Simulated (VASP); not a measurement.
# SiC: convergence, band structure

SiC, F-43m (no. 216), 2 atoms in the cell. PBE; PAW potentials Si, C (PBE set). VASP 6.6.1.

Wanted: band energies at the path's corners within 0.02 eV; smallest gap over path and mesh within 0.01 eV.

What the run is for: bands; Route: KPOINTS_OPT.

Caution: the series after EDIFF ran at its loose choice, so their scatter is partly unfinished convergence.

Band energies at the path's corners: the two highest filled and two next bands alone, counted from the valence top.

POSCAR:
```
SiC
1.0
    0.0000000000      2.1790000000      2.1790000000
    2.1790000000      0.0000000000      2.1790000000
    2.1790000000      2.1790000000      0.0000000000
Si C
1 1
Direct
    0.0000000000      0.0000000000      0.0000000000
    0.7500000000      0.7500000000      0.7500000000
```

The series start from Plane-wave cutoff (eV): 460; k-point mesh: 7 × 7 × 7; Electronic threshold (eV): 1e-6; Precision mode (PREC): Accurate; Bands in all (NBANDS): 16; Aspherical gradient terms in the spheres (LASPH): yes. Each series keeps the choices made before it, and each single choice may use up half of a tolerance.

## Plane-wave cutoff (eV)

| Plane-wave cutoff (eV) | Band energies at the path's corners, largest deviation (eV) | Smallest gap over path and mesh (eV) | Time (s) |
|---|---|---|---|
| 320 | 0.052 | 1.344 | 11 |
| 400 | 0.011 | 1.349 | 14 |
| 460 | 0.001 | 1.354 | 15 |
| 520 | 0.001 | 1.355 | 14 |
| 640 (reference) | 0.000 | 1.355 | 31 |

Chosen: 460, the loosest value from which every tighter one stays within half of the tolerance.

## k-point mesh

| k-point mesh | Band energies at the path's corners, largest deviation (eV) | Smallest gap over path and mesh (eV) | Time (s) |
|---|---|---|---|
| 3 × 3 × 3 | 0.147 | 1.221 | 10 |
| 4 × 4 × 4 | 0.051 | 1.309 | 14 |
| 5 × 5 × 5 | 0.018 | 1.340 | 12 |
| 6 × 6 × 6 | 0.007 | 1.350 | 16 |
| 7 × 7 × 7 | 0.003 | 1.354 | 15 |
| 9 × 9 × 9 | 0.000 | 1.356 | 16 |
| 11 × 11 × 11 (reference) | 0.000 | 1.357 | 19 |

Chosen: 7 × 7 × 7.

## Electronic threshold (eV)

| Electronic threshold (eV) | Band energies at the path's corners, largest deviation (eV) | Smallest gap over path and mesh (eV) | Time (s) |
|---|---|---|---|
| 0.001 | 0.004 | 1.351 | 10 |
| 0.0001 | 0.000 | 1.354 | 8.5 |
| 1e-5 | 0.000 | 1.354 | 9.7 |
| 1e-6 | 0.000 | 1.354 | 9.0 |
| 1e-7 (reference) | 0.000 | 1.354 | 8.8 |

Chosen: 0.001.

## Precision mode (PREC)

| Precision mode (PREC) | Band energies at the path's corners, largest deviation (eV) | Smallest gap over path and mesh (eV) | Time (s) |
|---|---|---|---|
| SingleN | 0.002 | 1.351 | 2.9 |
| Normal | 0.000 | 1.351 | 3.1 |
| Accurate (reference) | 0.000 | 1.351 | 10 |

Chosen: SingleN.

## Bands in all (NBANDS)

| Bands in all (NBANDS) | Band energies at the path's corners, largest deviation (eV) | Smallest gap over path and mesh (eV) | Time (s) |
|---|---|---|---|
| 6 | 0.018 | 1.350 | 1.7 |
| 7 | 0.004 | 1.351 | 1.8 |
| 8 | 0.003 | 1.351 | 1.9 |
| 10 | 0.004 | 1.351 | 2.2 |
| 16 | 0.003 | 1.351 | 2.9 |
| 26 (reference) | 0.000 | 1.354 | 4.2 |

Chosen: 7.

All of these runs have EDIFF = 0.001, as chosen above, so part of the differences may be unfinished self-consistency or another electronic state.

## Aspherical gradient terms in the spheres (LASPH)

| Aspherical gradient terms in the spheres (LASPH) | Band energies at the path's corners, largest deviation (eV) | Smallest gap over path and mesh (eV) | Time (s) |
|---|---|---|---|
| no | 0.000 | 1.351 | 1.5 |
| yes (reference) | 0.000 | 1.351 | 1.8 |

Chosen: no.

## All choices together

| Input | Band energies at the path's corners, largest deviation (eV) | Smallest gap over path and mesh (eV) | Time (s) |
|---|---|---|---|
| the program's defaults (naive) | 0.024 | 1.334 | 4.2 |
| chosen settings | 0.008 | 1.351 | 1.5 |
| reference settings throughout | 0.000 | 1.358 | 189 |

The tolerance is met.

## The input

INCAR:
```
SYSTEM = SiC
  ALGO = Normal
  EDIFF = 0.001
  EFERMI = MIDGAP
  ENCUT = 460
  GGA = PE
  GGA_COMPAT = .False.
  ISMEAR = 0
  LASPH = .False.
  LCHARG = .False.
  LREAL = .False.
  LWAVE = .False.
  NBANDS = 7
  NELM = 120
  PREC = SingleN
  SIGMA = 0.03
```

KPOINTS:
```
Automatic mesh
0
Gamma
  7 7 7
  0 0 0
```

KPOINTS_OPT:
```
path GXWKGLUWLK,UX
5
line-mode
reciprocal
 0.0000000000  0.0000000000  0.0000000000  G
 0.5000000000  0.0000000000  0.5000000000  X

 0.5000000000  0.0000000000  0.5000000000  X
 0.5000000000  0.2500000000  0.7500000000  W

 0.5000000000  0.2500000000  0.7500000000  W
 0.3750000000  0.3750000000  0.7500000000  K

 0.3750000000  0.3750000000  0.7500000000  K
 0.0000000000  0.0000000000  0.0000000000  G

 0.0000000000  0.0000000000  0.0000000000  G
 0.5000000000  0.5000000000  0.5000000000  L

 0.5000000000  0.5000000000  0.5000000000  L
 0.6250000000  0.2500000000  0.6250000000  U

 0.6250000000  0.2500000000  0.6250000000  U
 0.5000000000  0.2500000000  0.7500000000  W

 0.5000000000  0.2500000000  0.7500000000  W
 0.5000000000  0.5000000000  0.5000000000  L

 0.5000000000  0.5000000000  0.5000000000  L
 0.3750000000  0.3750000000  0.7500000000  K

 0.6250000000  0.2500000000  0.6250000000  U
 0.5000000000  0.0000000000  0.5000000000  X
```

Commands:
```
cat potpaw_PBE.64/Si/POTCAR potpaw_PBE.64/C/POTCAR > POTCAR
mpirun -np 1 vasp_std > vasp.out
```

Limits: PBE gaps are mostly well below measured ones; 5 points a segment give these numbers, but are too few to draw the bands.

The chosen input took VASP 6.6.1 1.5 s on 1 core (Intel Xeon Platinum 8259CL @ 2.50GHz (Skylake/Cascade Lake)), a shared host.

## An input that fails: damping step far too long

It ends without the result that was asked for.

Changes against the starting input:
```
- ALGO = Normal
- NELM = 120
+ ALGO = Damped
+ NELM = 80
+ TIME = 4.0
```
